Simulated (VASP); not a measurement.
Wanted: the native input for a VASP 6.6.1 run.

```
Task                   : relaxation of cell and atoms
Functional             : PBE
Potentials or basis    : VASP PAW PBE potentials, release 64 (Zr_sv, H)
Cutoff                 : 520 eV
k mesh                 : 9 × 9 × 9
Occupations            : gaussian, width 0.15 eV
Spin                   : no spin polarisation
Further INCAR settings : PREC = Normal; ALGO = Fast; EDIFF = 0.0001; IBRION = 2; EDIFFG = -0.08; NSW = 24; ISIF = 3
```

The structure of ZrH lies in POSCAR:

```
ZrH
1.0
   -1.5254003800      1.5254003800      2.6879865100
    1.5254003800     -1.5254003800      2.6879865100
    1.5254003800      1.5254003800     -2.6879865100
Zr H
1 1
Direct
    0.0000000000      0.0000000000      0.0000000000
    0.5000000000      0.5000000000      0.0000000000
```

The cell was built by a generator and needn't be a form met in nature.

The input as run:

INCAR

```
SYSTEM = ZrH
ALGO = Fast
EDIFF = 1E-4
EDIFFG = -0.08
ENCUT = 520
GGA = PE
IBRION = 2
ISIF = 3
ISMEAR = 0
LASPH = .TRUE.
LCHARG = .FALSE.
LREAL = .FALSE.
LWAVE = .FALSE.
NELM = 60
NSW = 24
PREC = Normal
SIGMA = 0.15
```

KPOINTS

```
k-points
0
G
  9 9 9
  0 0 0
```

Potentials or basis: VASP PAW PBE potentials, release 64 (Zr_sv, H).

Command:

```sh
$ cat potpaw_PBE.64/Zr_sv/POTCAR potpaw_PBE.64/H/POTCAR > POTCAR
$ mpirun -np 1 vasp_std > vasp.out
```

It gave:

```yaml
Relaxed_volume: 12.12 Å³/atom
Relaxed_cell: a = 3.268 Å, b = 3.268 Å, c = 3.268 Å, α = 121.13°, β = 121.13°, γ = 88.05°
Space_group_after_relaxing_to_0.05_Å: I4/mmm (No. 139)
Energy_gained_by_relaxing: 15.2 meV/atom
Ionic_steps: 10
Pressure_after_relaxing: 0.0 GPa
Band_gap_on_the_k_mesh: none (metal or under the smearing width)
```

It took 32 s on 1 thread of Intel(R) Xeon(R) 6975P-C (Granite Rapids) (shared host), peak memory 0.14 GiB.
